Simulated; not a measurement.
6 guesses for Sn2GeO3 and where they end

Theory: DFT PBE, scalar-relativistic, plane waves, PAW. All cells share a 420 eV cutoff and Γ-centred k meshes spaced at most about 0.3 Å⁻¹ (about 0.25 or finer for metals, 2π included). No spin polarisation in the final relaxations.

Each guess was relaxed in cell and atoms at zero pressure, within the symmetry of its start. Temperature and zero-point effects are left out. Coordination counts O atoms around Ge and Sn (those within 1.25 times the shortest such distance or 1.15 times the sum of covalent radii; a plus sign parts nearer from farther groups; the shortest distance is added where it is long for a bond).

| guess | made from | start group | V start (Å³/atom) | end group | V end (Å³/atom) | coordination at the end | gap on mesh (eV) | E over the lowest end (meV/atom) |
| --- | --- | --- | --- | --- | --- | --- | --- | --- |
| 1 | Dy2Al3Co type | R-3m | 17.8 | ? | ? | ? | ? | ? |
| 2 | Eu2Si3Au type | P-6m2 | 18.5 | P-6m2 | 16.6 | Sn 6 from 2.6 Å, Ge 3 | 0 | 832 |
| 3 | TmCo3B2 type | P6/mmm | 15.8 | P6/mmm | 15.9 | Sn 6, Ge 12 from 3.4 Å | 0 | 511 |
| 4 | Al3Ni2Pt type | P4/mmm | 16.1 | P4/mmm | 14.4 | Sn 8 from 2.7 Å, Ge 8 from 2.6 Å | 0 | 591 |
| 5 | Li2CeO3 type | Cmmm | 16.0 | Cmmm | 15.7 | Sn 2, Ge 2+4 | 0 | 0 |
| 6 | Li3NdSb2 type | P-3m1 | 18.8 | P-3m1 | 14.6 | Sn 1+3, Ge 8 from 2.9 Å | 0 | 534 |

Guess 1 as it starts:

```xyz
6
Lattice="2.6852 1.5503 4.2657 -2.6852 1.5503 4.2657 0.0000 -3.1005 4.2657" Properties=species:S:1:pos:R:3 pbc="T T T"
Sn    0.0000    0.0000    8.0176
Sn    0.0000    0.0000    4.7795
Ge    0.0000    0.0000    0.0000
O    -1.3426    0.7751    2.1328
O     1.3426    0.7751    2.1328
O     0.0000   -1.5503    2.1328
```

Question: Predict the end of this guess and its energy over the lowest end.

Answer: It ends in space group R-3m (No. 166), with a = 6.045 Å, c = 10.118 Å, 17.8 Å³/atom and a gap of 0.19 eV. It lies 129 meV/atom over the lowest end, above guess 5 and below guess 3. Counting O atoms around Ge and Sn, this end has Sn 3, Ge 6 from 2.4 Å and the lowest (guess 5) has Sn 2, Ge 2+4.

```cif
data_structure
_symmetry_space_group_name_H-M 'R-3m:H'
_symmetry_Int_Tables_number 166
_cell_length_a 6.0446
_cell_length_b 6.0446
_cell_length_c 10.1184
_cell_angle_alpha 90.000
_cell_angle_beta 90.000
_cell_angle_gamma 120.000
_cell_volume 320.17
loop_
_atom_site_label
_atom_site_type_symbol
_atom_site_symmetry_multiplicity
_atom_site_Wyckoff_symbol
_atom_site_fract_x
_atom_site_fract_y
_atom_site_fract_z
_atom_site_occupancy
Sn1 Sn 6 c 0.33333 0.66667 0.37321 1
Ge1 Ge 3 a 0.00000 0.00000 0.00000 1
O1 O 9 d 0.83333 0.16667 0.16667 1
```

The zero of energy is the elements' standard structures at the same level (O₂ as a molecule); no fitted shifts are applied. The references include grey tin.

Question: Is the lowest end bound against the elements?

Answer: Yes: its formation energy is −0.99 eV/atom. A negative formation energy is needed for stability but isn't enough: competing phases decide.

Weakly bound directions are ill-defined at this level, which has no dispersion term (P-6m2), and this can change margins and order among such cells. Kohn–Sham gaps at this level usually fall short of measured ones. The zero gap of P-3m1, P4/mmm may come from the functional, which often closes small gaps. Cells relaxed within their symmetry can be saddle points. A lower structure may well exist outside this small set. Some types were kept out of the candidates beforehand, so the set may lack a known form.

Run times: 6 of the runs behind this (PBE cell relaxation; inputs of 6 atoms) took 17 s to 2.3 min of wall time each (median 49 s), on one thread of AMD EPYC 9R45 (Zen 5). Launch command: `dft run input.yaml --threads 1 --pin off --max-ram 2560MiB --backend cpu --events-out ev --progress --plain --runs-dir out`. The hosts were shared, so the times are rough. The program was a development build.
